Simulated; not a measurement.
Theory: DFT PBE, scalar-relativistic, plane waves, PAW. Several structures of Be3Cl from a search were relaxed, and the powder pattern of one of them was computed from 10° to 70° in 2θ (λ = 1.5406 Å).

Cu Kα1 powder pattern (kinematic, no thermal factors).
| 2θ (°) | relative intensity |
| --- | --- |
| 18.56 | 38 |
| 21.80 | 19 |
| 22.88 | 91 |
| 24.55 | 100 |
| 27.36 | 52 |
| 27.77 | 76 |
| 27.99 | 69 |
| 30.14 | 7 |
| 32.24 | 54 |
| 34.00 | 3 |
| 34.28 | 44 |
| 35.01 | 29 |
| 36.16 | 2 |
| 37.44 | 12 |
| 37.62 | 1 |
| 38.19 | 6 |
| 38.66 | 4 |
| 40.31 | 21 |
| 41.94 | 7 |
| 43.38 | 33 |
| 44.45 | 11 |
| 44.56 | 13 |
| 45.80 | 6 |
| 46.23 | 31 |
| 46.38 | 37 |
| 46.44 | 1 |
| 46.75 | 1 |
| 47.54 | 4 |
| 50.09 | 5 |
| 50.32 | 10 |
| 50.75 | 8 |
| 50.81 | 8 |
| 53.49 | 5 |
| 53.76 | 18 |
| 54.06 | 24 |
| 54.34 | 26 |
| 54.95 | 1 |
| 56.45 | 1 |
| 57.37 | 3 |
| 57.85 | 7 |
| 57.96 | 13 |
| 58.69 | 2 |
| 59.17 | 9 |
| 59.95 | 12 |
| 60.29 | 2 |
| 61.36 | 8 |
| 61.69 | 11 |
| 61.83 | 6 |
| 62.63 | 4 |
| 62.87 | 1 |
| 63.23 | 4 |
| 64.54 | 4 |
| 64.81 | 4 |
| 66.83 | 3 |
| 67.35 | 4 |
| 69.08 | 9 |
| 69.14 | 3 |
| 69.81 | 9 |

**Question.** Which structure gives it?
A.

```
Be Cl
1.0
     1.85424    1.07055    4.92444
    -1.85424    1.07055    4.92444
     0.00000   -2.14110    4.92444
Be Cl
3 1
Direct
  0.63991 0.63991 0.63991
  0.36009 0.36009 0.36009
  0.00000 0.00000 0.00000
  0.50000 0.50000 0.50000
```

B.

```
Be Cl
1.0
     4.09174    0.00000    0.00000
     0.00000    3.40755    0.00000
    -0.91884    0.00000    9.55538
Be Cl
6 2
Direct
  0.37531 0.25000 0.98068
  0.62469 0.75000 0.01932
  0.89225 0.25000 0.03573
  0.10775 0.75000 0.96427
  0.17990 0.75000 0.17916
  0.82010 0.25000 0.82084
  0.79884 0.75000 0.68668
  0.20116 0.25000 0.31332
```

C.

```
Be Cl
1.0
     3.33801    0.00000    0.00000
     0.00000    6.62810    0.00000
     0.00000    0.00000    5.35907
Be Cl
6 2
Direct
  0.50000 0.00000 0.60833
  0.00000 0.50000 0.39167
  0.00000 0.16370 0.43548
  0.00000 0.83630 0.43548
  0.50000 0.66370 0.56452
  0.50000 0.33630 0.56452
  0.00000 0.00000 0.11180
  0.50000 0.50000 0.88820
```

**Answer.** B. Its strongest line, at 2θ = 24.55°, has d = λ/(2 sin θ) = 3.624 Å and is the (1 0 1) reflection of the conventional P2_1/m cell with a = 4.092 Å, b = 3.408 Å, c = 9.599 Å, β = 95.5°. The others have their strongest lines at 28.4° (R-3m); 29.9° (Pmmn). In energy it is the lowest of those shown.

These are computed cells and needn't be stable.

Run times: 3 of the runs behind this (PBE cell relaxation; inputs of 4 to 8 atoms) took 25 s to 2.4 min of wall time each, on one thread of Arm Neoverse V2. Launch command: `dft run input.yaml --threads 1 --pin off --max-ram 2560MiB --backend cpu --events-out ev --progress --plain --runs-dir out`. The hosts were shared, and the program was a development build.
